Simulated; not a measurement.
# MoS₂ at a changed volume — S-33 NMR of the central transition

Cell: a structure deposited in the COD, relaxed with PBE at fixed cell and then changed (volume scaled by 0.94, ions relaxed).

```yaml
crystal:
  lattice:
    - [1.54922, 0.89444, 5.99833]
    - [-1.54922, 0.89444, 5.99833]
    - [0.00000, -1.78888, 5.99833]
  atoms:
    - { symbol: Mo, position: [0.99998, 0.99998, 0.99998] }
    - { symbol: S, position: [0.24552, 0.24552, 0.24552] }
    - { symbol: S, position: [0.42120, 0.42120, 0.42120] }
```

Atom numbers follow the list; atoms alike are taken as one site, whose name carries the number of the first.

The numbers come from a DFT calculation (PBE, plane waves and PAW, scalar-relativistic, collinear spin, 420 eV cutoff, Γ-centred 16×16×16 k-points, Fermi–Dirac smearing 0.02 eV). Start moments as typed (μB): 2 on each Mo, none on the rest.

S-33 has I = 3/2 and Q = -69.40 mb (Pyykkö 2018); at 18.8 T its Larmor frequency is ν₀ = 61.5 MHz. Only the quadrupole interaction is simulated: positions count from each site's isotropic chemical shift, and shift anisotropy, dipolar and J coupling are left out.

Question: Give C_Q, η, the quadrupolar product P_Q = |C_Q|(1 + η²/3)^½, the second-order isotropic shift and the breadth of the pattern (static powder) for each S site.

Answer: 

```json
{"site": "S2", "first shell": "3 Mo at 2.39 Å", "C_Q (MHz)": "8.21", "η": "0.00", "P_Q (MHz)": "8.21", "δ_QIS (ppm)": "-445", "breadth (kHz)": "143"}
{"site": "S3", "first shell": "3 Mo at 2.39 Å", "C_Q (MHz)": "7.72", "η": "0.00", "P_Q (MHz)": "7.72", "δ_QIS (ppm)": "-393", "breadth (kHz)": "126"}
```

δ_QIS = −(ν_Q²/30ν₀²)[I(I+1) − 3/4](1 + η²/3) × 10⁶ ppm with ν_Q = 3|C_Q|/[2I(2I−1)]; it falls as 1/B₀² in ppm, and the breadth as 1/B₀ in kHz.

An axis of threefold or higher order runs through S2 and S3, so V_zz lies along it and η is zero.

Without spin–orbit coupling (the program notes it for Mo) the gradients can shift by some per cent, and by up to a factor of two, as the program warns. At this changed cell the PBE pressure is 8 GPa. The start moments die out, and the run ends without spin.

Run time: the run behind this (3 atoms in its input) took 3.2 min of wall time on one thread of Intel Xeon Platinum 8488C (Sapphire Rapids), with a peak memory of 1.2 GiB. The command was `dft run input.yaml --threads 1 --pin off --max-ram 3072MiB --backend cpu --events-out ev --progress --plain --runs-dir out`. The host was shared, and the program was a development build.
